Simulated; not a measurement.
LaO, rock salt type; equations of state without spin from built-in PAW hard set, 700 eV.

PBE (k-mesh 18³, smearing 0.061 eV) gives V₀ = 17.211 Å³/atom and B₀ = 125 GPa.

**Question.** What does r²SCAN give (700 eV, k-mesh 11³, smearing 0.1 eV)?

**Answer.** V₀ = 17.074 Å³/atom (-0.8 %) and B₀ = 133 GPa (+7 %).

The k-mesh is modest, so these values aren't fully converged in k. Potentials made with PBE were used with another functional (at least in: built-in PAW hard set, 700 eV (r²SCAN)).
